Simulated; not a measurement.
## BaCeO₃ in the perovskite structure

Method: HSE06, scalar-relativistic; no spin polarisation; PAW, 420 eV, 4×4×4 k-mesh, Gaussian smearing of 0.05 eV; PAW files: the program's generated set soft_2.

```
CELL_PARAMETERS angstrom
4.42413 0.00000 0.00000
0.00000 4.42413 0.00000
0.00000 0.00000 4.42413
ATOMIC_POSITIONS crystal
Ba 0.00000 0.00000 0.00000
Ce 0.50000 0.50000 0.50000
O 0.00000 0.50000 0.50000
O 0.50000 0.50000 0.00000
O 0.50000 0.00000 0.50000
```

The compound is reported in the structure type of the start. The ideal cubic cell shuts out tilts of the octahedra, which such structures often take.

The volume is at zero pressure for this level.

The cell has space group Pm-3m (read at 0.01 Å). In it the stress is 0.00, 0.00, 0.00, 0.00, 0.00, 0.00 GPa and the largest force component 0.000 eV/Å. Each change below starts from this cell, without further relaxation. Stress is in GPa, positive in compression, in the order xx, yy, zz, yz, xz, xy; energies are counted from the cell above.

Q: What happens when atom 4 (O) is moved by 0.08 Å along y?

A: The energy changes by 3.0 meV per cell, and the force on it along the shift is -0.076 eV/Å (−F/u = 0.95 eV/Å²). Stress: -0.04, -0.01, -0.10, 0.00, 0.00, 0.00.
```tsv
atom	Fx (eV/Å)	Fy	Fz
Ba1	0.000	-0.105	0.000
Ce2	0.000	0.072	0.000
O3	0.000	-0.026	0.000
O4	0.000	-0.076	0.000
O5	0.000	0.135	0.000
```
In a harmonic crystal the energy would rise by −½F·u = ½ × 0.95 × 0.08² eV = 3.0 meV, which matches.

Q: What stress follows from an engineering strain of 2 % in zz, atoms carried along?

A: -1.55, -1.55, -4.07, 0.00, 0.00, 0.00 GPa; the energy changes by 22.7 meV per cell. The gap on the mesh goes from 4.31 eV to 4.23 eV.
The change of the stress over the strain gives a clamped-atom stiffness of about 204 GPa for this component, a secant value that lies under the elastic constant in tension and over it in compression, by several per cent for each per cent of strain.

For elements this heavy, spin–orbit coupling would shift levels and gaps; it isn't included here. Pressures of hybrids are less tightly converged.

Cost: 3 timed runs behind this (HSE06 single point; inputs of 5 atoms) took 27 s to 2.2 min of wall time each, on 4 threads of Arm Neoverse V2. Launch command: `dft run input.yaml --threads 4 --pin off --max-ram 8192MiB --backend cpu --events-out ev --progress --plain --runs-dir out`. The hosts were shared, and the program was a development build.
